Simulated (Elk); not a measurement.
# Structural energies of virtual metals along a row

Elk 11.2.3 (with local patches), all-electron APW+lo under PBEsol, scalar-relativistic bands without spin–orbit coupling, R·Kmax = 7.5, k spacing 0.17 Å⁻¹, smearing 0.05 to 0.08 eV. Each row is a metal of one kind of atom with the nuclear charge Z (fractional values are virtual atoms), in bcc, fcc and hcp (c/a = 1.62) at the volume given, which was set and not relaxed, so trends mix Z with V. N(EF) comes from the interpolated density of states. Spin is left out. Energies are extrapolated to zero smearing and carry up to 10 meV/atom of mesh noise.

```json
{"Z": "40.00", "V (Å³/atom)": "22.00", "fcc − bcc (meV/atom)": "-35", "hcp − bcc (meV/atom)": "-66", "N(EF) bcc (states/eV)": "1.69", "sphere radius (bohr)": "2.60"}
{"Z": "44.46", "V (Å³/atom)": "13.06", "fcc − bcc (meV/atom)": "?", "hcp − bcc (meV/atom)": "-603", "N(EF) bcc (states/eV)": "1.93", "sphere radius (bohr)": "2.31"}
{"Z": "45.04", "V (Å³/atom)": "14.10", "fcc − bcc (meV/atom)": "?", "hcp − bcc (meV/atom)": "?", "N(EF) bcc (states/eV)": "2.18", "sphere radius (bohr)": "2.37"}
{"Z": "49.21", "V (Å³/atom)": "29.00", "fcc − bcc (meV/atom)": "-12", "hcp − bcc (meV/atom)": "2", "N(EF) bcc (states/eV)": "0.52", "sphere radius (bohr)": "2.60"}
```

Q: Fill in "hcp − bcc (meV/atom)" for the row "45.04".

A: -321.

Q: What belongs in the row "45.04", column "fcc − bcc (meV/atom)"?

A: -363.

Q: What belongs in the row "44.46", column "fcc − bcc (meV/atom)"?

A: -570.

Timing: 12 timed runs behind this took 18 to 70 s of wall time each (median 28 s), on one thread of Arm Neoverse N1. Launch command: `OMP_NUM_THREADS=1 elk`. The hosts were shared, so the times are rough.
